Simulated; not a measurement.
The elements of this relaxed trial crystal are hidden behind letters.

```
lattice vectors (Å)
   3.7267    2.1516    6.4332
  -3.7267    2.1516    6.4332
   0.0000   -4.3033    6.4332
fractional positions
X 0.0074 0.0074 0.0074
X 0.2695 0.2695 0.2695
Z 0.1257 0.1257 0.1257
Z 0.0743 0.6226 0.0743
Z 0.6226 0.0743 0.0743
Z 0.0743 0.0743 0.6226
```

Theory: DFT PBE, scalar-relativistic, plane waves, PAW. The final run on the 6-atom cell used 420 eV, a Γ-centred 6×6×6 mesh, 0.10 eV smearing and no spin polarisation.

```
Space group                              : R3m (No. 160)
Conventional cell                        : a = 7.453 Å, c = 19.300 Å
Volume per atom                          : 51.59 Å³
Density                                  : 2.47 g/cm³
Energy over the elements                 : +0.19 eV/atom
Gap on the 6×6×6 mesh of the 6-atom cell : 0 eV (a metal)
```

Energies are uncorrected and count from the elements' standard states at the same level.

**Question.** X is a p-block element of period 4 and Z is a p-block element of period 4. Which elements are they?

**Answer.** X = Ge, Z = Se, so the formula is GeSe2. Density times volume gives a mean mass of 2.47 × 51.59/1.6605 = 76.7 u per atom, and this set has 76.9 u. Ge on its first site has 1 Se at 2.28 Å and 3 Se at 2.53 Å; around Ge on its second site lie 3 Se at 2.37 Å and 1 Se at 2.77 Å; Se on a site of symmetry 3m has 1 Ge at 2.28 Å and 1 Ge at 2.77 Å; 1 more site not described. Other sets within the hints have nearly the same mass, so mass alone doesn't settle it; this one was computed.

Symmetry constrained the relaxation, so the result can be a saddle point.

Wall times with 6 atoms in the input, where recorded: PBE single point, 12 s; PBE cell relaxation (2 runs), 2.6 to 4.7 min each. They ran on one thread of Arm Neoverse V1. Launch command: `dft run input.yaml --threads 1 --pin off --max-ram 2560MiB --backend cpu --events-out ev --progress --plain --runs-dir out`. The times give a sense of scale, and aren't a controlled comparison. The hosts were shared, so the times are rough. The program was a development build.
